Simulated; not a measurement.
input.yaml

```yaml
crystal:
  lattice:
    - [3.1700357483, 0.0, 0.0]
    - [0.0, 3.1700357483, 0.0]
    - [0.0, 0.0, 3.1700357483]
  atoms:
    - { symbol: Lu, position: [0.0, 0.0, 0.0] }
hamiltonian:
  xc: lda
  pseudopotentials:
    kind: paw
    paw:
      Lu: "pseudopotentials/Lu.paw"
basis:
  ecutwfc: 420
  fft_grid_basis: typed
kpoints:
  mp_grid: { grid: [10, 10, 10], shift: [0, 0, 0] }
magnetization:
  spin_polarized: false
scf:
  occupations: { method: fermi_dirac, width: 0.1 }
relax:
  max_steps: 60
  f_tol: 0.01
  cell: {}
output:
  write_density: true
  write_potential: true
  elf: true
  volumetric_format: npy
```

Output

```
Warning: the record states the generating functional pbe (its physics header spells it `PBE`), which answers neither for hamiltonian.xc's functional nor for the lda family's — results may be inconsistent (PPs are generated against a specific XC)
Engine: dft, aarch64-unknown-linux-gnu
Pseudopotentials: kind: paw
Pseudopotential: Lu, paw, valence charge 25, recommended cutoff 420 eV (normal) 
Functional definition: SPW92
  exchange = slater_x
  correlation = pw_c
Crystal: 1 atoms, lattice volume = 31.856 Å³
Basis set: ecut = 420 eV, 619 PW (Γ)
Bands: 17, of which v1, the nominal top of the filled ones, is band 13 counted from 1 (12 counted from 0)
Symmetry: 48 space group operations
Space group: Pm-3m (ITA 221), of the structure as read, at distance tolerance 3.2e-5 Å
k-points: 56 of 1000
Non-local potential: Lu, projectors of the file, l = 0: 3, l = 1: 2, l = 2: 2, l = 3: 3
PAW form: soft (Blöchl's): semilocal exchange-correlation on the pseudo side does not see the compensation charge
PAW frozen core: Lu, regenerated for the run's functional, and the local potential with it (the file was generated under x = pbe(κ = 0.804, μ = 0.2195149727645171), c = pbe(β = 0.06672455060314922))
PAW one-centre angular grid: Lu, 590 points (default); XC on 64 Gauss nodes
Initial density: superposition of atomic densities (neutral atoms: chi_scale 0, normalization atom), corrected by the library's trained network
Initial wavefunctions: pseudopotential atomic-orbital guess
Functional: x = slater, c = lda
SCF iter   1: F=—  HF=-14492.132475 eV  |F-HF|=—  |Δ(HF+E_count)|=         —  Δρ=6.55e-3  dr2=2.15e-2  ethr=1.77e-3  ⟨swp⟩=5.2  Hψ=5220  notcnv=0
SCF iter   2: F=—  HF=-14492.127371 eV  |F-HF|=—  |Δ(HF+E_count)|=   5.10e-3  Δρ=4.81e-3  dr2=1.02e-2  ethr=8.61e-5  ⟨swp⟩=2.0  Hψ=2135  notcnv=0
SCF iter   3: F=—  HF=-14492.123206 eV  |F-HF|=—  |Δ(HF+E_count)|=   4.16e-3  Δρ=2.41e-3  dr2=2.60e-3  ethr=4.08e-5  ⟨swp⟩=2.0  Hψ=1387  notcnv=0
SCF iter   4: F=—  HF=-14492.122711 eV  |F-HF|=—  |Δ(HF+E_count)|=   4.94e-4  Δρ=8.79e-4  dr2=3.26e-4  ethr=1.04e-5  ⟨swp⟩=2.9  Hψ=1665  notcnv=0
SCF iter   5: F=—  HF=-14492.122598 eV  |F-HF|=—  |Δ(HF+E_count)|=   1.13e-4  Δρ=2.47e-4  dr2=1.34e-5  ethr=1.30e-6  ⟨swp⟩=2.1  Hψ=1438  notcnv=0
SCF iter   6: F=—  HF=-14492.122589 eV  |F-HF|=—  |Δ(HF+E_count)|=   9.41e-6  Δρ=8.42e-5  dr2=1.44e-6  ethr=5.35e-8  ⟨swp⟩=3.1  Hψ=2022  notcnv=0
SCF iter   7: F=—  HF=-14492.122589 eV  |F-HF|=—  |Δ(HF+E_count)|=   9.79e-8  Δρ=2.35e-5  dr2=7.09e-8  ethr=4.00e-10  ⟨swp⟩=10.2  Hψ=8941  notcnv=0
SCF iter   8: F=—  HF=-14492.122589 eV  |F-HF|=—  |Δ(HF+E_count)|=   4.45e-8  Δρ=1.33e-5  dr2=1.61e-8  ethr=2.83e-10  ⟨swp⟩=10.4  Hψ=7385  notcnv=0
SCF iter   9: F=-14492.122589 eV  HF=-14492.122589 eV  |F-HF|=1.70e-8  |Δ(HF+E_count)|=   4.62e-8  Δρ=5.34e-6  dr2=4.46e-9  ethr=6.43e-11  ⟨swp⟩=10.2  Hψ=7178  notcnv=0
...
SCF iter   3: F=—  HF=-14492.161639 eV  |F-HF|=—  |Δ(HF+E_count)|=   3.39e-7  Δρ=3.08e-5  dr2=3.95e-8  ethr=1.43e-9  ⟨swp⟩=3.2  Hψ=2085  notcnv=0
SCF iter   4: F=—  HF=-14492.161639 eV  |F-HF|=—  |Δ(HF+E_count)|=   8.09e-9  Δρ=1.19e-5  dr2=5.95e-9  ethr=1.58e-10  ⟨swp⟩=2.7  Hψ=1917  notcnv=0
SCF iter   5: F=—  HF=-14492.161639 eV  |F-HF|=—  |Δ(HF+E_count)|=   4.66e-9  Δρ=2.09e-6  dr2=1.74e-10  ethr=2.38e-11  ⟨swp⟩=2.1  Hψ=1480  notcnv=0
SCF iter   6: F=-14492.161639 eV  HF=-14492.161639 eV  |F-HF|=0.00e0  |Δ(HF+E_count)|=  2.53e-10  Δρ=2.07e-7  dr2=5.02e-12  ethr=1.00e-12  ⟨swp⟩=7.2  Hψ=7077  notcnv=0
SCF 5 converged in 6 iterations: F = -14492.161639 eV  dr2 = 5.02e-12
relax step   5: F+E_penalty+E_count = -14492.16163878 eV  Δ(F+E_penalty+E_count) = +5.472e-4 eV  max|allowed force component| = 0.000e0 eV/Å  Δτ_max = 0.0000 Å  P = -0.030 GPa  Ω = 28.401 Å³  stress off target by 3.01e-2 GPa  SCF on the basis re-selected at this cell (its energy is not comparable with the rows above)  (6 SCF iters)
basis re-selected at this cell: Δ(F+E_penalty+E_count) = +5.472e-4 eV, ΔP = -0.024 GPa vs the last step (what re-selecting the basis moved, of the pressure what is left beyond the Pulay correction that the steps carried, after the strain that the cell walked since its last selection, with what the two solves' SCF thresholds leave and, on support functions, any second-order correction that the steps lacked; it is no measure of the basis error at this ecutwfc). This SCF's stress stands 3.01e-2 GPa from its target on what of the cell is left free (relax.cell.stress_tol is 5.00e-2 GPa) and its largest allowed force component is 0.00e0 eV/Å (relax.f_tol is 1.00e-2 eV/Å): within both
SCF converged after 6 iterations
Free energy (F): -14492.161639 eV
Harris-Foulkes:  -14492.161639 eV  (|F-HF|=0.00e0)
Internal energy: -14492.102881 eV  (E = F + TS)
E sigma→0 (E₀):  -14492.132260 eV
Entropy (-TS):   -0.058758 eV (-58.758 meV/atom)
Fermi energy:    13.745509 eV
--- Per-component energies (eV) ---
  E_band       = -7.671209
  E_kinetic    = 420.573894
  E_local      = -6829.787126  (includes V_loc(G=0)·N_el)
  E_nonlocal   = 589.502142
  E_hartree    = 2863.700796
  E_xc         = -216.138437
  E_vxc        = -257.574672  (∫ρ·V_xc dr)
  E_paw        = -7137.599143  (= ΣΔE_a)
  E_vpaw       = 342.213123  (= ΣTr[D̂ρ^β])
  E_aug_tail   = 0.000026  (compensation charges beyond the density's cutoff)
  E_ewald      = -4184.673668
  E_core_change = 2.318635  (= ΣΔE_core)
  E_smearing   = -0.058758  (= −TS)
  E_closure    = 0.000000  (closes the sum)
  Σ components = -14492.161639   (vs F -14492.161639, Δ=0.00e0)
--- Forces (eV/Å), atoms counted from 1 ---
  atom   1  Lu    -0.00000000    -0.00000000     0.00000000
  max |Σ_I F_I| component: 1.23e-32 eV/Å
--- Stress (GPa, compression-positive) ---
       -0.030133       0.000000      -0.000000
       -0.000000      -0.030133      -0.000000
       -0.000000      -0.000000      -0.030133
  P = ⅓ Tr σ = -0.0301 GPa (-0.301 kbar)
--- Band table (eV; the first three rows and the last of 56) ---
  k-point 0: bands = ["-42.5926", "-12.9085", "-12.9085", "-12.9085", "7.8066", "8.5887", "8.5887", "8.5887", "8.6319", "8.6319", "8.6319", "8.6710", "13.1188", "13.1188", "20.6187", "20.6187", "20.6187"]
  k-point 1: bands = ["-42.5878", "-12.9944", "-12.9013", "-12.9013", "8.0438", "8.5834", "8.5926", "8.5926", "8.6170", "8.6356", "8.6356", "8.6692", "13.1935", "13.3257", "20.0924", "20.0924", "20.6525"]
  k-point 2: bands = ["-42.5753", "-13.2135", "-12.8823", "-12.8823", "8.5698", "8.5800", "8.6005", "8.6005", "8.6484", "8.6484", "8.6643", "8.6939", "13.3974", "13.8249", "19.0656", "19.0656", "20.7426"]
  k-point 55: bands = ["-42.4454", "-13.5291", "-13.5291", "-13.5291", "8.5654", "8.5837", "8.5837", "8.5837", "8.6715", "8.6715", "8.6715", "13.0988", "13.0988", "13.0988", "20.2644", "22.8066", "22.8066"]
--- Relaxed structure (4 steps of the walk, 4 accepted, 1 SCFs on fresh bases) ---
  F+E_penalty+E_count = -14492.16163878 eV   max|allowed force component| = 0.000e0 eV/Å   (the final SCF, on the basis selected at the relaxed cell)
  cell:  # Å, volume = 28.4011 Å³
    - [3.0510203024684164, -7.7037197775489426e-34, 0.0]
    - [-7.7037197775489426e-34, 3.0510203024684164, -5.135813185032629e-34]
    - [-5.135813185032629e-34, -5.135813185032629e-34, 3.0510203024684164]
  atoms:
    - { symbol: Lu, position: [0.0, 0.0, 0.0] }
```

The run behind this needed 5 s of wall time on 2 threads (processor not recorded). The program was a development build.
